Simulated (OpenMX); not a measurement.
The system is GePd.

```xyz
2
Lattice="3.1717 0.0000 0.0000 0.0000 3.1717 0.0000 0.0000 0.0000 3.1717" Properties=species:S:1:pos:R:3 pbc="T T T"
Ge    0.0000    0.0000    0.0000
Pd    1.5858    1.5858    1.5858
```

The cell was built by a generator and needn't be a form met in nature.

Base run:

| Item | Value |
| --- | --- |
| Program | OpenMX 3.8.5 |
| Functional | PBE |
| Dispersion | D3(BJ) |
| Potentials or basis | OpenMX 2013 PBE set, Ge7.0-s3p2d2, Pd7.0-s3p2d2, grid cutoff 400 Ry |
| k mesh | 7 × 7 × 7 |
| Occupations | fermi-dirac, width 0.05 eV |
| Spin | no spin polarisation |

Its results: band gap on the k mesh none (metal or under the smearing width); pressure -2.6 GPa.

Task: The run is repeated on the same cell with these changes: dispersion from D3(BJ) to D3. What comes out?

Result: Band gap on the k mesh none (metal or under the smearing width); pressure -1.7 GPa.

Caveats: the basis of atomic orbitals isn't converged, which shifts pressures, moduli and gaps; pairwise dispersion overbinds metals, which lowers pressure and volume.

Wall times with 2 atoms in the input: PBE+D3(BJ) single point, 2.7 min; PBE+D3 single point, 2.7 min. They ran on one thread of Intel Xeon 6975P-C (Granite Rapids). This isn't a like-for-like benchmark. The hosts were shared with other jobs.
